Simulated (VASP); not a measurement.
# MgI₂: A learned difference between two levels of theory, by structures for the difference

MgI₂, P-3m1 (no. 164), 27 atoms in the cell. PBE with D3(BJ), delta-learned machine-learned force field; PAW potentials I, Mg (PBE set).

| Structures for the difference | Force error with the learned difference (meV/Å) | Force error of the base level alone (meV/Å) | Time for a frame with the difference (s) | Time for a frame at the target level (s) |
|---|---|---|---|---|
| 8 | 6.2 | 36.8 | 11.2 | 43.2 |
| 30 | 4.3 | 36.8 | 8.8 | 39.4 |

## Input of the first row

INCAR.step1:
```
ALGO     = Normal         # electronic algorithm
EDIFF    = 1E-6           # SCF threshold, eV
ENCUT    = 260            # plane-wave cutoff, eV
GGA      = PE             # functional
IBRION   = 11             # ionic algorithm
ISIF     = 2              # what is computed and relaxed
ISMEAR   = 0              # smearing method
ISYM     = 0            
IVDW     = 12             # dispersion correction
KPAR     = 2            
LASPH    = T              # aspherical terms in the spheres
LCHARG   = F              # write CHGCAR
LREAL    = Auto         
LWAVE    = F              # write WAVECAR
NCORE    = 4            
NELM     = 80             # most SCF steps
NELMIN   = 4            
NSW      = 8              # ionic steps
PREC     = Normal         # precision mode
SIGMA    = 0.05           # smearing width, eV
```

INCAR.step2, as INCAR.step1 but for:
```
- GGA = PE
+ LMIXTAU = T
+ METAGGA = R2SCAN
+ VDW_A1 = 0.49484001
+ VDW_A2 = 5.73083694
+ VDW_S6 = 1.0
+ VDW_S8 = 0.78981345
```

INCAR.step3:
```
LCHARG   = F              # write CHGCAR
LWAVE    = F              # write WAVECAR
ML_CTIFOR= 0.002        
ML_ICRITERIA= 0            
ML_LMLFF = T            
ML_MODE  = select        
```

INCAR.step4:
```
LCHARG   = F              # write CHGCAR
LWAVE    = F              # write WAVECAR
ML_LMLFF = T            
ML_MODE  = refit         
```

INCAR.step7:
```
ALGO     = Normal         # electronic algorithm
EDIFF    = 1E-6           # SCF threshold, eV
ENCUT    = 260            # plane-wave cutoff, eV
GGA      = PE             # functional
IBRION   = 11             # ionic algorithm
ISIF     = 2              # what is computed and relaxed
ISMEAR   = 0              # smearing method
ISYM     = 0            
IVDW     = 12             # dispersion correction
KPAR     = 2            
LASPH    = T              # aspherical terms in the spheres
LCHARG   = F              # write CHGCAR
LREAL    = Auto         
LWAVE    = F              # write WAVECAR
ML_LMLFF = T            
ML_MODE  = delta        
ML_OUTPUT_MODE= 1            
NCORE    = 4            
NELM     = 80             # most SCF steps
NELMIN   = 4            
NSW      = 8              # ionic steps
PREC     = Normal         # precision mode
SIGMA    = 0.05           # smearing width, eV
```

KPOINTS.step1:
```
k-points
0
Gamma
  1 1 2
```

KPOINTS.step3:
```
k-points
0
Gamma
  1 1 1
```

POSCAR.fr.step1:
```
  0.202189766345    0.118450430028    0.758422307601
  0.206864176295    0.459551535777    0.742834307906
  0.230792891442    0.805036286184    0.756300017442
  0.554429698800    0.111061480376    0.756017018211
  0.555329916120    0.468920888315    0.745095138048
  0.554910573208    0.772965671725    0.754497515051
  0.876229177047    0.124795146686    0.761150765774
  0.878998853485    0.456430008720    0.747123712484
  0.877045783372    0.789650933497    0.733759704487
  0.109086448055    0.234329518465    0.229235225534
  0.099493405388    0.555619827884    0.245182372813
  0.094473983456    0.897641805332    0.242638088108
  0.443080173562    0.237657912533    0.234548859914
  0.436610948870    0.537211655269    0.228518653601
  0.436006037870    0.872840424970    0.239404489090
  0.783539523934    0.217019005468    0.255434104324
  0.769342930359    0.561717327728    0.241155797990
  0.767591047638    0.886034611018    0.253011428731
  0.992199212371    0.018049972830    0.975373367410
  0.984247878753    0.341614529472    0.008737475856
  0.989639785518    0.684453128488    0.974958505979
  0.326655392930    0.998439013452    0.054440347872
  0.322657408563    0.340714662881    0.964185976196
  0.328535973075    0.667630524566    0.985896463059
  0.666347623923    0.007450091902    0.988077326755
  0.648649991237    0.333357131544    0.976364977794
  0.654312608876    0.664823569977    0.019902834881

  0.206807042391    0.105669052318    0.760262938381
  0.216105609699    0.427347072734    0.733934589639
  0.200177031885    0.764755291263    0.728157294407
  0.513586234089    0.101344333363    0.720081199071
  0.551763481494    0.442051220934    0.712686243538
  0.536047101215    0.760187883840    0.718720179449
  0.847784744668    0.074521429223    0.702858359946
  0.868435168443    0.416974360079    0.721804886847
  0.886670230101    0.779741830301    0.733960992160
  0.106809164580    0.237294706767    0.201139032213
  0.111685394474    0.568616856648    0.206099150880
  0.072215326004    0.880179824231    0.222099943568
  0.417085655228    0.198626869746    0.227752173564
  0.462085744845    0.551695916362    0.216966109127
  0.441793113041    0.892117235571    0.216426642702
  0.774378874787    0.238297095415    0.191616097641
  0.758490731721    0.547532943792    0.203139284130
  0.755730902191    0.900802779053    0.196398874919
  0.978931310781    0.996724214825    0.975768895752
  0.985847981421    0.309934455618    0.941128903806
  0.973183840034    0.641369463572    0.964789437218
  0.283059003115    0.941951023206    0.988327221184
  0.336073653097    0.325985269982    0.993386481398
  0.317478405043    0.640465459936    0.982908192673
  0.620516140097    0.979257530907    0.943907438550
  0.628524285943    0.299428438863    0.976729311583
  0.658186455751    0.679711580072    0.944222836235

  0.234021713042    0.119553283478    0.735646115870
  0.224763607171    0.445896197401    0.733726409849
  0.226411010300    0.758963687141    0.705093414355
  0.576085118176    0.095565292251    0.676959930972
  0.548688915116    0.441866669516    0.707149225043
  0.554204697331    0.767947385735    0.714920259618
  0.909111931522    0.120919867229    0.709563478649
  0.884995563120    0.442203364395    0.725699752030
  0.896602939843    0.788054604527    0.698535088463
  0.117657421993    0.229351532450    0.199467464405
  0.112778212775    0.566521869841    0.212570954971
  0.119913867605    0.892257449056    0.204810785330
  0.457376446058    0.210969333185    0.199195869585
  0.463787796969    0.549537575571    0.184092366371
  0.469427922675    0.887951329863    0.220146410565
  0.781560347322    0.251053546399    0.193639472849
  0.777757313023    0.567197715176    0.204272049223
  0.794532557995    0.908229714544    0.206634791927
  0.007063506869    0.998115607782    0.957268104444
  0.003709463616    0.334415610657    0.987383854041
  0.990462801537    0.663578148843    0.976526719778
  0.367545903625    0.015109809241    0.916168267309
  0.330142374627    0.349201626659    0.932125697674
  0.344547915885    0.676906453632    0.971082930995
  0.694054433921    0.008959958621    0.969272944800
  0.657370407131    0.331587562056    0.934241522695
  0.683162249068    0.676819607231    0.950132848873

  0.235720450413    0.094163799526    0.716238371598
  0.224311912395    0.452714778805    0.757085721226
  0.227306237023    0.757602148680    0.750908192321
  0.576899275364    0.122969564940    0.728299706572
  0.552094886577    0.417207237673    0.727149705114
  0.575259849953    0.781601773278    0.702801505004
  0.919747504642    0.108792133875    0.702476258790
  0.891863897177    0.427894559094    0.729583499546
  0.917282524687    0.772805462961    0.770428183566
  0.136694546619    0.243933260797    0.220342695066
  0.124289877465    0.560195934133    0.238090981837
  0.150405746857    0.904175973889    0.249836807104
  0.458056774078    0.205102147746    0.215780863071
  0.459902572501    0.571975747503    0.237623722312
  0.482653813498    0.907822625745    0.191653586073
  0.806480776486    0.237516542853    0.250724622762
  0.785967312723    0.573557905068    0.244981865198
  0.809073668299    0.922585654239    0.211123367171
  0.044418895066    0.023943484478    0.005422701794
  0.989454002441    0.308239000268    0.945877362830
  0.009653559980    0.657731295936    0.006681247894
  0.334861385623    0.985966931175    0.956580351470
  0.355501602897    0.347841527413    0.965233724532
  0.348878627342    0.674728471793    0.001414484542
  0.708409043198    0.024150682982    0.958716495175
  0.677312587308    0.327153019435    0.992866404020
  0.688339725972    0.698317406797    0.014186387004

  0.247561557975    0.096898230903    0.741728300049
  0.218515614048    0.416854003093    0.720827480856
  0.238207410355    0.777024780723    0.747152958219
  0.594592368375    0.093179529657    0.728818961107
  0.569135845543    0.431209089706    0.743799076965
 [... further structures ...]
```

POSCAR.fr.step2:
```
  0.202189766345    0.118450430028    0.758422307601
  0.206864176295    0.459551535777    0.742834307906
  0.230792891442    0.805036286184    0.756300017442
  0.554429698800    0.111061480376    0.756017018211
  0.555329916120    0.468920888315    0.745095138048
  0.554910573208    0.772965671725    0.754497515051
  0.876229177047    0.124795146686    0.761150765774
  0.878998853485    0.456430008720    0.747123712484
  0.877045783372    0.789650933497    0.733759704487
  0.109086448055    0.234329518465    0.229235225534
  0.099493405388    0.555619827884    0.245182372813
  0.094473983456    0.897641805332    0.242638088108
  0.443080173562    0.237657912533    0.234548859914
  0.436610948870    0.537211655269    0.228518653601
  0.436006037870    0.872840424970    0.239404489090
  0.783539523934    0.217019005468    0.255434104324
  0.769342930359    0.561717327728    0.241155797990
  0.767591047638    0.886034611018    0.253011428731
  0.992199212371    0.018049972830    0.975373367410
  0.984247878753    0.341614529472    0.008737475856
  0.989639785518    0.684453128488    0.974958505979
  0.326655392930    0.998439013452    0.054440347872
  0.322657408563    0.340714662881    0.964185976196
  0.328535973075    0.667630524566    0.985896463059
  0.666347623923    0.007450091902    0.988077326755
  0.648649991237    0.333357131544    0.976364977794
  0.654312608876    0.664823569977    0.019902834881

  0.206807042391    0.105669052318    0.760262938381
  0.216105609699    0.427347072734    0.733934589639
  0.200177031885    0.764755291263    0.728157294407
  0.513586234089    0.101344333363    0.720081199071
  0.551763481494    0.442051220934    0.712686243538
  0.536047101215    0.760187883840    0.718720179449
  0.847784744668    0.074521429223    0.702858359946
  0.868435168443    0.416974360079    0.721804886847
  0.886670230101    0.779741830301    0.733960992160
  0.106809164580    0.237294706767    0.201139032213
  0.111685394474    0.568616856648    0.206099150880
  0.072215326004    0.880179824231    0.222099943568
  0.417085655228    0.198626869746    0.227752173564
  0.462085744845    0.551695916362    0.216966109127
  0.441793113041    0.892117235571    0.216426642702
  0.774378874787    0.238297095415    0.191616097641
  0.758490731721    0.547532943792    0.203139284130
  0.755730902191    0.900802779053    0.196398874919
  0.978931310781    0.996724214825    0.975768895752
  0.985847981421    0.309934455618    0.941128903806
  0.973183840034    0.641369463572    0.964789437218
  0.283059003115    0.941951023206    0.988327221184
  0.336073653097    0.325985269982    0.993386481398
  0.317478405043    0.640465459936    0.982908192673
  0.620516140097    0.979257530907    0.943907438550
  0.628524285943    0.299428438863    0.976729311583
  0.658186455751    0.679711580072    0.944222836235

  0.234021713042    0.119553283478    0.735646115870
  0.224763607171    0.445896197401    0.733726409849
  0.226411010300    0.758963687141    0.705093414355
  0.576085118176    0.095565292251    0.676959930972
  0.548688915116    0.441866669516    0.707149225043
  0.554204697331    0.767947385735    0.714920259618
  0.909111931522    0.120919867229    0.709563478649
  0.884995563120    0.442203364395    0.725699752030
  0.896602939843    0.788054604527    0.698535088463
  0.117657421993    0.229351532450    0.199467464405
  0.112778212775    0.566521869841    0.212570954971
  0.119913867605    0.892257449056    0.204810785330
  0.457376446058    0.210969333185    0.199195869585
  0.463787796969    0.549537575571    0.184092366371
  0.469427922675    0.887951329863    0.220146410565
  0.781560347322    0.251053546399    0.193639472849
  0.777757313023    0.567197715176    0.204272049223
  0.794532557995    0.908229714544    0.206634791927
  0.007063506869    0.998115607782    0.957268104444
  0.003709463616    0.334415610657    0.987383854041
  0.990462801537    0.663578148843    0.976526719778
  0.367545903625    0.015109809241    0.916168267309
  0.330142374627    0.349201626659    0.932125697674
  0.344547915885    0.676906453632    0.971082930995
  0.694054433921    0.008959958621    0.969272944800
  0.657370407131    0.331587562056    0.934241522695
  0.683162249068    0.676819607231    0.950132848873

  0.235720450413    0.094163799526    0.716238371598
  0.224311912395    0.452714778805    0.757085721226
  0.227306237023    0.757602148680    0.750908192321
  0.576899275364    0.122969564940    0.728299706572
  0.552094886577    0.417207237673    0.727149705114
  0.575259849953    0.781601773278    0.702801505004
  0.919747504642    0.108792133875    0.702476258790
  0.891863897177    0.427894559094    0.729583499546
  0.917282524687    0.772805462961    0.770428183566
  0.136694546619    0.243933260797    0.220342695066
  0.124289877465    0.560195934133    0.238090981837
  0.150405746857    0.904175973889    0.249836807104
  0.458056774078    0.205102147746    0.215780863071
  0.459902572501    0.571975747503    0.237623722312
  0.482653813498    0.907822625745    0.191653586073
  0.806480776486    0.237516542853    0.250724622762
  0.785967312723    0.573557905068    0.244981865198
  0.809073668299    0.922585654239    0.211123367171
  0.044418895066    0.023943484478    0.005422701794
  0.989454002441    0.308239000268    0.945877362830
  0.009653559980    0.657731295936    0.006681247894
  0.334861385623    0.985966931175    0.956580351470
  0.355501602897    0.347841527413    0.965233724532
  0.348878627342    0.674728471793    0.001414484542
  0.708409043198    0.024150682982    0.958716495175
  0.677312587308    0.327153019435    0.992866404020
  0.688339725972    0.698317406797    0.014186387004

  0.247561557975    0.096898230903    0.741728300049
  0.218515614048    0.416854003093    0.720827480856
  0.238207410355    0.777024780723    0.747152958219
  0.594592368375    0.093179529657    0.728818961107
  0.569135845543    0.431209089706    0.743799076965
 [... further structures ...]
```

6 further input files aren't shown.

Commands (each step's output is kept before the next begins):
```
cat potpaw_PBE.64/I/POTCAR potpaw_PBE.64/Mg/POTCAR > POTCAR
# POSCAR.fr: 7 further structures after the one in POSCAR, taken evenly from ML_AB
cp INCAR.step1 INCAR
cp KPOINTS.step1 KPOINTS
cp POSCAR.step1 POSCAR
mpirun -np 8 vasp_std < POSCAR.fr > vasp.out
# POSCAR.fr: 7 further structures after the one in POSCAR, taken evenly from ML_AB
cp INCAR.step2 INCAR
mpirun -np 8 vasp_std < POSCAR.fr > vasp.out
# ML_AB written from the two interactive runs: energies, forces and stresses of the target level less those of the base level
cp INCAR.step3 INCAR
cp KPOINTS.step3 KPOINTS
cp POSCAR.step3 POSCAR
mpirun -np 8 vasp_gam > vasp.out
cp ML_ABN ML_AB
cp INCAR.step4 INCAR
mpirun -np 8 vasp_gam > vasp.out
# POSCAR.test: 7 further structures after the one in POSCAR, taken evenly from XDATCAR of a force-field run
cp INCAR.step1 INCAR
cp KPOINTS.step1 KPOINTS
cp POSCAR.step5 POSCAR
mpirun -np 8 vasp_std < POSCAR.test > vasp.out
# POSCAR.test: 7 further structures after the one in POSCAR, taken evenly from XDATCAR of a force-field run
cp INCAR.step2 INCAR
mpirun -np 8 vasp_std < POSCAR.test > vasp.out
cp ML_FFN ML_FF
# POSCAR.test: 7 further structures after the one in POSCAR, taken evenly from XDATCAR of a force-field run
cp INCAR.step7 INCAR
mpirun -np 8 vasp_std < POSCAR.test > vasp.out
```

Changes of the last row against the first:
```
(steps 1 and 2)
- NSW = 8
+ NSW = 30
```

VASP 6.6.1 took 837 s on 8 cores (Intel Xeon 6975P-C (Granite Rapids)), a shared host.
